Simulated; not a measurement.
An input:

```yaml
crystal:
  lattice:
    - [2.2720860235, 0.0, 0.0]
    - [-1.1360430118, 1.9676842159, 0.0]
    - [0.0, 0.0, 3.5476339297]
  atoms:
    - { symbol: Be, position: [0.3333333333, 0.6666666667, 0.25] }
    - { symbol: Be, position: [0.6666666667, 0.3333333333, 0.75] }
hamiltonian:
  xc: blyp
  pseudopotentials:
    kind: paw
    paw:
      Be: "pseudopotentials/Be.paw"
basis:
  ecutwfc: 420
  fft_grid_basis: typed
kpoints:
  mp_grid: { grid: [26, 26, 15], shift: [0, 0, 0] }
magnetization:
  spin_polarized: false
scf:
  occupations: { method: fermi_dirac, width: 0.1 }
```

and its output:

```
Engine: dft, aarch64-unknown-linux-gnu
Pseudopotentials: kind: paw
Pseudopotential: Be, paw, valence charge 2, recommended cutoff 420 eV (normal) 
Functional definition: BLYP
  parameter beta = 0.0042
  parameter a = 0.04918
  parameter b = 0.132
  parameter c = 0.2533
  parameter d = 0.349
  exchange = b88_x(beta = beta)
  correlation = lyp_c(a = a, b = b, c = c, d = d)
Crystal: 2 atoms, lattice volume = 15.861 Å³
Basis set: ecut = 420 eV, 311 PW (Γ), exchange–correlation on 32×32×48 points (8 copies of the dense FFT grid, shifted against one another)
Bands: 6, of which v1, the nominal top of the filled ones, is band 2 counted from 1 (1 counted from 0)
Symmetry: 24 space group operations
Space group: P63/mmc (ITA 194), of the structure as read, at distance tolerance 2.5e-5 Å
k-points: 560 of 10140
Non-local potential: Be, projectors of the file, l = 0: 2, l = 1: 2, l = 2: 1
PAW form: soft (Blöchl's): semilocal exchange-correlation on the pseudo side does not see the compensation charge
PAW frozen core: Be, regenerated for the run's functional, and the local potential with it (the file was generated under x = pbe(κ = 0.804, μ = 0.2195149727645171), c = pbe(β = 0.06672455060314922))
PAW one-centre angular grid: Be, 110 points (default); XC on 64 Gauss nodes
Initial density: superposition of atomic densities (neutral atoms: chi_scale 0, normalization atom), corrected by the library's trained network
Initial wavefunctions: pseudopotential atomic-orbital guess
Functional: x = b88, c = lyp
SCF iter   1: F=—  HF=-185.758997 eV  |F-HF|=—  |Δ(HF+E_count)|=         —  Δρ=3.45e-3  dr2=1.49e-3  ethr=1.77e-3  ⟨swp⟩=5.4  Hψ=30158  notcnv=0
SCF iter   2: F=—  HF=-185.758769 eV  |F-HF|=—  |Δ(HF+E_count)|=   2.28e-4  Δρ=2.21e-3  dr2=6.25e-4  ethr=3.72e-5  ⟨swp⟩=1.0  Hψ=7845  notcnv=0
SCF iter   3: F=—  HF=-185.758755 eV  |F-HF|=—  |Δ(HF+E_count)|=   1.39e-5  Δρ=1.20e-4  dr2=1.56e-6  ethr=1.56e-5  ⟨swp⟩=1.0  Hψ=3360  notcnv=0
SCF iter   4: F=—  HF=-185.758749 eV  |F-HF|=—  |Δ(HF+E_count)|=   5.93e-6  Δρ=1.33e-5  dr2=1.59e-8  ethr=3.91e-8  ⟨swp⟩=2.0  Hψ=4491  notcnv=0
iter 5 did not close the SCF: its close was put off for the readings that it lacked (scf_convergence_deferred on its scf_iter line)
SCF iter   5: F=-185.758749 eV  HF=-185.758749 eV  |F-HF|=1.86e-9  |Δ(HF+E_count)|=   1.54e-8  Δρ=3.40e-6  dr2=8.70e-10  ethr=3.97e-10  ⟨swp⟩=2.0  Hψ=4484  notcnv=0
SCF iter   6: F=-185.758749 eV  HF=-185.758749 eV  |F-HF|=1.45e-12  |Δ(HF+E_count)|=   2.12e-9  Δρ=7.34e-8  dr2=2.61e-13  ethr=2.18e-11  ⟨swp⟩=1.0  Hψ=9535  notcnv=0
SCF 1 converged in 6 iterations: F = -185.758749 eV  dr2 = 2.61e-13
SCF converged after 6 iterations
Free energy (F): -185.758749 eV
Harris-Foulkes:  -185.758749 eV  (|F-HF|=1.45e-12)
Internal energy: -185.755586 eV  (E = F + TS)
E sigma→0 (E₀):  -185.757168 eV
Entropy (-TS):   -0.003163 eV (-1.582 meV/atom)
Fermi energy:    8.583929 eV
--- Per-component energies (eV) ---
  E_band       = 14.078058
  E_kinetic    = 42.244536
  E_local      = 4.890621  (includes V_loc(G=0)·N_el)
  E_nonlocal   = 9.468759
  E_hartree    = 0.093354
  E_xc         = -37.788200
  E_vxc        = -39.428961  (∫ρ·V_xc dr)
  E_paw        = -121.268290  (= ΣΔE_a)
  E_vpaw       = -3.283604  (= ΣTr[D̂ρ^β])
  E_aug_tail   = -0.000001  (compensation charges beyond the density's cutoff)
  E_ewald      = -83.396214
  E_core_change = -0.000150  (= ΣΔE_core)
  E_smearing   = -0.003163  (= −TS)
  E_closure    = 0.000000  (closes the sum)
  Σ components = -185.758749   (vs F -185.758749, Δ=0.00e0)
```

Time and hardware: a run of the calculation behind this (2 atoms in its input) took 1.6 s of wall time on 4 threads (processor not recorded). The program was a development build.
